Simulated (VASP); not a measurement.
The system is SrTe.

```
Sr Te
1.0
     0.00000    3.72483    3.59111
     3.72483    0.00000    3.59111
     3.72483    3.72483    0.00000
Sr Te
1 1
Direct
  0.00000 0.00000 0.00000
  0.25000 0.25000 0.25000
```

The cell was built by a generator and needn't be a form met in nature.

The cell isn't the ideal one: uniaxial_z strain -3.6%.

Base run:

* Program: VASP 6.6.1
* Functional: r2SCAN
* Potentials or basis: VASP PAW PBE potentials, release 64 (Sr_sv, Te)
* Cutoff: 520 eV
* k mesh: 6 × 6 × 6
* Occupations: gaussian, width 0.01 eV
* Spin: no spin polarisation

Its results: band gap on the k mesh 3.28 eV, indirect (least direct gap 3.38 eV); pressure 0.9 GPa.

**Question.** The run is repeated on the same cell with these changes: functional from r2SCAN to PBE; occupations from gaussian, width 0.01 eV to fermi-dirac, width 0.02 eV. What comes out?

**Answer.** Band gap on the k mesh 2.81 eV, indirect (least direct gap 2.99 eV); pressure 1.1 GPa.

Caveats: spin-orbit coupling is left out, which moves the levels of the heavy elements; the PAW data sets were made with another functional, which shifts forces and pressure a little (some runs).

A k mesh can miss the band edges.

Not every run made on this cell is shown here.

Wall-clock times with 2 atoms in the input: PBE single point, 18 s; r2SCAN single point, 73 s. They ran on one MPI rank of Intel Xeon 6975P-C (Granite Rapids). Launch command: `mpirun -np 1 vasp_std > vasp.out`. Each time covers all that its run computed. The hosts were shared with other jobs.
